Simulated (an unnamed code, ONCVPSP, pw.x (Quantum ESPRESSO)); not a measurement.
Ti (Z = 22): does the ONCV potential hold in the solid?

ONCVPSP 4.0.1.1 (patched build) input, shortened (lines: element, Z, core and valence counts, functional; n l f; lmax; l rc ep ncon nbas qcut; lloc lpopt rc5 dvloc0; l nproj debl; icmod fcfact rcfact), PBE, scalar-relativistic:

```
  Ti 22.00    3    4        4      upf
    1    0    2.00
    2    0    2.00
    2    1    6.00
    3    0    2.00
    3    1    6.00
    3    2    2.00
    4    0    2.00
    2
    0    1.45    0.00    4    8    7.50
    1    1.40    0.00    3    7   10.80
    2    1.35    0.00    4    9   10.10
    4    4    0.90    6.00
    0    2    2.50
    1    2    1.60
    2    2    1.30
    3    2.50    1.60
```

Crystal test: fcc Ti in pw.x 7.5, no spin, 14³ k-points, Fermi–Dirac smearing 0.01 Ry, cutoffs 110/440 Ry. The reference is all-electron LAPW (unnamed code) with the same functional, mesh and smearing; V0 and B0 come from Birch–Murnaghan fits to the pressures at five volumes. Errors are pseudo minus all-electron; Δ is the rms difference of the E(V) curves that follow from these fits, minima aligned, over ±6 % about the mean V0. Mesh and smearing are coarse, so the numbers serve the comparison and aren't converged zero-temperature values; the lattice is a test structure that the element need not adopt.

| V (Å³/atom) | P all-electron (GPa) | P pseudo (GPa) |
| --- | --- | --- |
| 16.608 | 5.83 | 5.92 |
| 17.045 | 2.70 | 2.79 |
| 17.482 | -0.10 | -0.03 |
| 17.919 | -2.60 | -2.54 |
| 18.356 | -4.83 | -4.78 |

All-electron: a0 = 4.119 Å (V0 = 17.47 Å³/atom), B0 = 106.1 GPa.

Pseudopotential: mean pressure error (GPa): +0.07; a0 (Å): 4.120; a0 error (%): +0.02; B0 error (%): +0.0; Δ (meV/atom): 0.3.

Task: At the middle volume, how do free energy and pressure move when the wave cutoff is lowered (ecutrho kept at four times it)?

Result:

```
cutoff (Ry)  shift of F (meV/atom)  shift of P (GPa)
         50                +2058.0            -48.87
         66                 +456.5            -20.93
         88                  +16.6             -1.75
```

The run at the middle volume (104 k-points, 8 iterations) took about 81 s on one core of a shared host (Neoverse-N1, 64 threads, 124 GiB, load 60).
